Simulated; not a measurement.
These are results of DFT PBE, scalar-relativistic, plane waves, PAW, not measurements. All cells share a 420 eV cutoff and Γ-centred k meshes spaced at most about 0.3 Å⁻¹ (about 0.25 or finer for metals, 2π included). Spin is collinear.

Each guess is relaxed in cell and atoms at zero pressure, on a coarse mesh first where it starts far from rest and then on a converged one. The steps can't lower the symmetry of the start, but it can rise. Energies are static (0 K, no zero-point motion).

Two unrelaxed guesses for BaO3:

A.

```
CELL_PARAMETERS angstrom
0.00000 3.17215 3.17215
3.17215 0.00000 3.17215
3.17215 3.17215 0.00000
ATOMIC_POSITIONS crystal
Ba 0.50000 0.50000 0.50000
O 0.25000 0.25000 0.25000
O 0.75000 0.75000 0.75000
O 0.00000 0.00000 0.00000
```

B.

```
CELL_PARAMETERS angstrom
4.31909 0.00000 0.00000
0.00000 4.31909 0.00000
0.00000 0.00000 3.52395
ATOMIC_POSITIONS crystal
Ba 0.50000 0.50000 0.50000
O 0.00000 0.50000 0.00000
O 0.50000 0.00000 0.00000
O 0.00000 0.00000 0.50000
```

Problem. Do they relax into the same structure? If not, which is lower?

Solution. No. A ends lower, by 64 meV/atom. A: Fm-3m at 16.0 Å³/atom → Fm-3m (BiF3 (D0_3) type) at 15.6 Å³/atom; B: P4/mmm at 16.4 Å³/atom → Pm-3m at 16.0 Å³/atom. Counting O atoms around Ba (those within 1.25 times the shortest such distance or 1.15 times the sum of covalent radii; a plus sign parts nearer from farther groups), the end of A has Ba 8+6 and the end of B has Ba 12. End of A. Conventional cell: a = 6.301 Å. Ba has 8 O at 2.73 Å and 6 O at 3.15 Å; O on a site of symmetry -43m has 4 Ba at 2.73 Å, 4 O at 2.73 Å and 6 O at 3.15 Å; O on a site of symmetry m-3m is surrounded by 8 O at 2.73 Å and 6 Ba at 3.15 Å. End of B. Conventional cell: a = 4.002 Å. Ba has 12 O at 2.83 Å; O is surrounded by 4 Ba at 2.83 Å and 8 O at 2.83 Å.

Ends held by symmetry can be saddle points. Neither end is the lowest form computed: that has space group Cmmm (No. 65) and lies 0.50 eV/atom below the better end. The magnetic state reached may not be the lowest. Some structure types and database cells were kept out of the candidates from the start, so a known form may be missing.
